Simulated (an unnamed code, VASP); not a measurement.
## Na2S: VASP beside the unnamed code

Contents of INCAR:

```
SYSTEM = Na2S
  PREC = Accurate
  ENCUT = 520
  EDIFF = 1E-7
  ISMEAR = -1
  SIGMA = 0.02
  LREAL = .False.
  LASPH = .True.
  NELM = 80
  ALGO = Normal
  ISIF = 2
  LWAVE = .False.
  LCHARG = .False.
  GGA = PE
  NBANDS = 17
```

Contents of KPOINTS:

```
regular mesh
0
Gamma
  8 8 8
  0 0 0
```

File POSCAR:

```
Na2S
1.0
    0.0000000000      3.0942885445      3.0942885445
    3.0942885445      0.0000000000      3.0942885445
    3.0942885445      3.0942885445      0.0000000000
S Na
1 2
Direct
    0.0000000000      0.0000000000      0.0000000000
    0.2500000000      0.2500000000      0.2500000000
    0.7500000000      0.7500000000      0.7500000000
```

Input for the unnamed code:

```yaml
crystal:
  lattice:
    - [0.0, 3.0942885445, 3.0942885445]
    - [3.0942885445, 0.0, 3.0942885445]
    - [3.0942885445, 3.0942885445, 0.0]
  atoms:
    - { symbol: S, position: [0.0, 0.0, 0.0] }
    - { symbol: Na, position: [0.25, 0.25, 0.25] }
    - { symbol: Na, position: [0.75, 0.75, 0.75] }
kpoints:
  mp_grid: { grid: [8, 8, 8] }
  band_path:
    path:
      - [0.0, 0.0, 0.0]
      - [0.5, 0.0, 0.5]
      - [0.625, 0.25, 0.625]
      - [0.375, 0.375, 0.75]
      - [0.5, 0.5, 0.5]
      - [0.5, 0.25, 0.75]
    npoints: 1
hamiltonian:
  xc: pbe
scf:
  occupations: { method: fermi_dirac, width: 0.02 }
  n_extra_bands: 4
output:
  forces: true
  stress: true
  eigenvalues: true
```

Change from the starting cell: hydrostatic strain -5.0%.

Alike in both runs: task single point; functional PBE; k mesh 8 × 8 × 8; occupations fermi-dirac, width 0.02 eV; no spin polarisation.

```csv
,VASP,unnamed code
version,VASP 6.6.1,unnamed code
potentials or method,"VASP PAW PBE potentials, release 64 (S, Na_pv)","plane waves, PAW"
plane-wave cutoff (eV),520,420
valence electrons in the cell,20,24
```

```tsv
	VASP	unnamed code	unnamed code less VASP
gap on the k mesh at the Fermi level (eV)	3.08	3.08	+0.003
pressure (GPa)	7.4	7.4	-0.07
```

The two sets of potentials don't hold the same shells in valence.
